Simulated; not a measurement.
## MgCNO, a cell with some sites substituted

```
N Mg O C
1.0
     5.34210    0.00206   -0.05307
     0.00240    6.15631   -0.11142
    -0.03312   -0.05973    3.38376
N Mg O C
2 2 2 2
Direct
  0.77935 0.24950 0.20929
  0.21038 0.74789 0.77212
  0.00383 0.99788 0.98922
  0.99462 0.49976 0.00050
  0.38194 0.24182 0.43515
  0.62519 0.75309 0.54977
  0.57979 0.25288 0.32861
  0.41680 0.75279 0.67017
```

The numbers come from plane-wave PAW DFT: r2SCAN, no spin polarisation, 500 eV, 4×3×5 (shifted by 0, 0, 0.5 steps) k points, fermi-dirac occupations (width 0.1 eV). Nothing was relaxed.

(1) Is it stable against the elements?

(2) Metal or insulator?

(3) Which atom feels the largest force, and which way?

(4) Is the cell too large or too small?

Origin: a cell with some sites substituted, so it need not be a known compound. Caveats: many states at the Fermi level without spin polarisation, so a magnetic state may lie lower; the k mesh is coarse if the cell is a metal; atoms or cell far from equilibrium.

Answers

(1) -0.29 eV an atom against the elements' usual phases (free molecules for gases, crystals otherwise, with no correction for O₂ or N₂), so it is bound against them; other compounds may still compete. Relaxing would lower it.

(2) It is a metal, with about 2.6 states/eV a cell as the mean within 0.25 eV of the Fermi level.

(3) The largest is on O5: 7.19 eV/Å, components (-6.75, -0.19, 2.47). It makes 178° with the line to a nearest neighbour, C7 at 1.13 Å, pointing away from it.

(4) The pressure is 15.5 GPa (compression positive), so with the atoms held at these fractions the cell would first expand; the forces are large, so a full relaxation may end otherwise. The principal stresses 1.9, 6.0, 38.6 GPa differ, so its shape would change too.

Run time: the run behind this (8 atoms in its input) needed 35 s of wall time on 2 threads (processor not recorded). The program was a development build.
